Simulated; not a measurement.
## Stability checks on a candidate for SrAlGeH

It comes from a database structure that was distorted and then relaxed.

Method: DFT PBE, scalar-relativistic, plane waves, PAW. Cutoff 420 eV, Γ-centred 6×6×6 mesh (4-atom cell), Gaussian smearing of 0.02 eV, no spin polarisation.

```cif
data_structure
_symmetry_space_group_name_H-M 'P 1'
_symmetry_Int_Tables_number 1
_cell_length_a 4.2699
_cell_length_b 4.2699
_cell_length_c 4.9738
_cell_angle_alpha 90.000
_cell_angle_beta 90.000
_cell_angle_gamma 120.000
_cell_volume 78.53
loop_
_atom_site_label
_atom_site_type_symbol
_atom_site_fract_x
_atom_site_fract_y
_atom_site_fract_z
_atom_site_occupancy
Sr1 Sr 0.66667 0.33333 0.99828 1
Al1 Al 0.00000 0.00000 0.54162 1
Ge1 Ge 0.33333 0.66667 0.43791 1
H1 H 0.00000 0.00000 0.89299 1
```

Formation energies are uncorrected and refer to the elements' standard structures at the same level (H₂ as a molecule).

Task: These tests were run: energy against the elements; phonons on a 2×2×2 q mesh. What do they show?

Result:

```tsv
test	result
energy against the elements	−0.505 eV/atom
phonons on a 2×2×2 q mesh	no imaginary mode on the mesh
```

It fails none of these tests. Competing phases weren't compared here.

With hydrogen, zero-point motion can shift formation energies by some tens of meV/atom. The run for the phonons used a 6×6×6 k mesh.

Wall-clock times, where recorded: PBE single point (4 atoms), 7.4 s; PBE cell relaxation (2 runs, 4 atoms), 31 to 85 s each; PBE phonon run, 12 min. They ran on one thread of Arm Neoverse V1. Launch command: `dft run input.yaml --threads 1 --pin off --max-ram 2560MiB --backend cpu --events-out ev --progress --plain --runs-dir out`. Each time covers all that its run computed. The hosts were shared, and the program was a development build.
